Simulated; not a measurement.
Input

```yaml
crystal:
  lattice:
    - [5.0370781311, 0.0, 0.0]
    - [-2.5185390655, 4.3622376224, 0.0]
    - [0.0, 0.0, 16.6179552725]
  atoms:
    - { symbol: Rb, position: [1.0, 1.0, 0.0] }
    - { symbol: Rb, position: [0.0, 1.0, 0.5] }
    - { symbol: Rb, position: [0.3333333333, 0.6666666667, 0.25] }
    - { symbol: Rb, position: [0.6666666667, 0.3333333333, 0.75] }
hamiltonian:
  xc: pbe
  pseudopotentials:
    kind: paw
    paw:
      Rb: "pseudopotentials/Rb.paw"
basis:
  ecutwfc: 420
  fft_grid_basis: typed
kpoints:
  mp_grid: { grid: [10, 10, 3], shift: [0, 0, 0] }
magnetization:
  spin_polarized: false
scf:
  occupations: { method: fermi_dirac, width: 0.1 }
```

Output

```
Engine: dft, x86_64-unknown-linux-gnu
Pseudopotentials: kind: paw
Pseudopotential: Rb, paw, valence charge 9, recommended cutoff 420 eV (normal) 
Functional definition: PBE
  parameter kappa = 0.804
  parameter beta = 0.06672455060314922
  exchange = pbe_x(kappa = kappa, mu = beta*pi^2/3)
  correlation = pbe_c(beta = beta)
Crystal: 4 atoms, lattice volume = 365.145 Å³
Basis set: ecut = 420 eV, 7213 PW (Γ)
Bands: 22, of which v1, the nominal top of the filled ones, is band 18 counted from 1 (17 counted from 0)
Symmetry: 24 space group operations
Space group: P63/mmc (ITA 194), of the structure as read, at distance tolerance 7.1e-5 Å
k-points: 28 of 300
Non-local potential: Rb, projectors of the file, l = 0: 3, l = 1: 2, l = 2: 2
PAW form: soft (Blöchl's): semilocal exchange-correlation on the pseudo side does not see the compensation charge
PAW one-centre angular grid: Rb, 110 points (default); XC on 64 Gauss nodes
Initial density: superposition of atomic densities (neutral atoms: chi_scale 0, normalization atom), corrected by the library's trained network
Initial wavefunctions: pseudopotential atomic-orbital guess
Functional: x = pbe(κ = 0.804, μ = 0.2195149727645171), c = pbe(β = 0.06672455060314922)
SCF iter   1: F=—  HF=-13069.460986 eV  |F-HF|=—  |Δ(HF+E_count)|=         —  Δρ=2.21e-4  dr2=2.81e-4  ethr=1.77e-3  ⟨swp⟩=7.6  Hψ=2929  notcnv=0
SCF iter   2: F=—  HF=-13069.461272 eV  |F-HF|=—  |Δ(HF+E_count)|=   2.86e-4  Δρ=1.46e-4  dr2=1.56e-4  ethr=7.81e-7  ⟨swp⟩=3.3  Hψ=1815  notcnv=0
SCF iter   3: F=—  HF=-13069.461291 eV  |F-HF|=—  |Δ(HF+E_count)|=   1.95e-5  Δρ=6.66e-5  dr2=6.11e-5  ethr=4.32e-7  ⟨swp⟩=1.9  Hψ=679  notcnv=0
SCF iter   4: F=—  HF=-13069.461220 eV  |F-HF|=—  |Δ(HF+E_count)|=   7.11e-5  Δρ=2.51e-5  dr2=5.65e-6  ethr=1.70e-7  ⟨swp⟩=1.9  Hψ=703  notcnv=0
SCF iter   5: F=—  HF=-13069.461221 eV  |F-HF|=—  |Δ(HF+E_count)|=   9.91e-7  Δρ=1.12e-5  dr2=7.48e-7  ethr=1.57e-8  ⟨swp⟩=2.8  Hψ=1051  notcnv=0
SCF iter   6: F=—  HF=-13069.461221 eV  |F-HF|=—  |Δ(HF+E_count)|=   3.79e-7  Δρ=6.32e-6  dr2=2.56e-7  ethr=2.08e-9  ⟨swp⟩=2.3  Hψ=871  notcnv=0
SCF iter   7: F=—  HF=-13069.461221 eV  |F-HF|=—  |Δ(HF+E_count)|=   3.49e-9  Δρ=4.03e-6  dr2=1.05e-7  ethr=2.78e-10  ⟨swp⟩=2.0  Hψ=1192  notcnv=0
SCF iter   8: F=-13069.461221 eV  HF=-13069.461221 eV  |F-HF|=1.33e-8  |Δ(HF+E_count)|=   8.07e-9  Δρ=2.69e-6  dr2=4.31e-8  ethr=2.78e-10  ⟨swp⟩=1.2  Hψ=769  notcnv=0
SCF 1 converged in 8 iterations: F = -13069.461221 eV  dr2 = 4.31e-8
SCF converged after 8 iterations
Free energy (F): -13069.461221 eV
Harris-Foulkes:  -13069.461221 eV  (|F-HF|=1.33e-8)
Internal energy: -13069.342698 eV  (E = F + TS)
E sigma→0 (E₀):  -13069.401960 eV
Entropy (-TS):   -0.118524 eV (-29.631 meV/atom)
Fermi energy:    1.920533 eV
--- Per-component energies (eV) ---
  E_band       = -476.060497
  E_kinetic    = 763.010273
  E_local      = -2837.663902  (includes V_loc(G=0)·N_el)
  E_nonlocal   = 694.322804
  E_hartree    = 796.376355
  E_xc         = -516.992245
  E_vxc        = -540.594829  (∫ρ·V_xc dr)
  E_paw        = -10472.077383  (= ΣΔE_a)
  E_vpaw       = -147.890619  (= ΣTr[D̂ρ^β])
  E_aug_tail   = -0.000004  (compensation charges beyond the density's cutoff)
  E_ewald      = -1496.318597
  E_smearing   = -0.118524  (= −TS)
  E_closure    = 0.000000  (closes the sum)
  Σ components = -13069.461221   (vs F -13069.461221, Δ=0.00e0)
```

Command:

```sh
dft run input.yaml --threads 1 --pin off --max-ram 3584MiB --backend cpu --events-out ev --progress --plain --runs-dir out
```

On 1 thread of Intel(R) Xeon(R) Platinum 8259CL CPU @ 2.50GHz (Skylake/Cascade Lake) (shared host) this took about 12 s of wall time and 12 s of CPU time.
